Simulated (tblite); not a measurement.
# How the settings of tblite move a run on CdTe

Simulated with tblite 0.8.0. This is a test of settings. The cell was built from a prototype and was relaxed with r2SCAN in plane waves (unnamed code). Not every such cell is a known phase. All runs are without spin polarisation.

Space group F-43m (No. 216), cubic; a = 6.560 Å in the conventional setting, 35.29 Å³ an atom. Cd is surrounded by 4 Te at 2.84 Å; Te is surrounded by 4 Cd at 2.84 Å.

The base run uses GFN1-xTB on a cluster of 64 atoms.

```python
import json
from ase import Atoms
from ase.build import make_supercell
from ase.units import Bohr, GPa, Hartree
from tblite.interface import Calculator

atoms = Atoms(['Cd', 'Te'],
              cell=[[0.0, 3.27995512, 3.27995512], [3.27995512, 0.0, 3.27995512], [3.27995512, 3.27995512, 0.0]],
              scaled_positions=[[0.0, 0.0, 0.0], [0.25, 0.25, 0.25]],
              pbc=True)
cluster = make_supercell(atoms, [[-2, 2, 2], [-2, -2, 2], [2, -2, 2]])
calc = Calculator('GFN1-xTB', cluster.numbers, cluster.positions / Bohr, lattice=cluster.cell[:] / Bohr, periodic=cluster.pbc)
calc.set('temperature', 0.02 / Hartree)
calc.set('max-iter', 150)
res = calc.singlepoint()
levels = res.get('orbital-energies') * Hartree
nv = round(res.get('orbital-occupations').sum() / 2)
cells = len(cluster) // len(atoms)
out = {'energy_per_cell': res.get('energy') * Hartree / cells, 'homo': levels[nv - 1], 'lumo': levels[nv],
       'stress': (-res.get('virial') * Hartree / cluster.get_volume() / GPa).tolist(), 'charges': res.get('charges')[:len(atoms)].tolist(), 'electrons': 2 * nv / cells}
json.dump(out, open('results.json', 'w'))
for key, value in out.items():
    print(key, value)
```

Command: `python run.py`. It took 2.6 s on 1 thread of Arm Neoverse V1, on a shared host, peak memory 0.12 GiB.

It converged with no gap at the points read and a pressure of 2.05 GPa (positive in compression). xTB was fitted to molecules, so gaps, charges and pressures of solids can be far off.

Each further run moved one setting: temperature (electronic temperature in eV); method (Hamiltonian); cluster (size of the cluster in conventional cells). Changes are from the base run, which isn't itself converged in every setting; energies of another Hamiltonian, functional, basis or charge aren't compared, and those at a high electronic temperature are mostly its entropy term.

```csv
setting,how it ended,gap change (eV),energy change (meV/atom),pressure change (GPa),time (s)
temperature = 0.1,converged,0.00,-5.6,0.00,2.6
temperature = 0.001,converged,0.00,1.1,0.00,2.6
method = IPEA1-xTB,converged,2.75,–,-5.15,2
temperature = 2.0 (poor on purpose),converged,0.00,-1925.0,9.25,2.6
cluster = 1x1x1 (poor on purpose),converged,0.00,568.3,8.02,0.96
```

Spin-orbit coupling is left out, which matters wherever the heavy atoms make up the band edges.
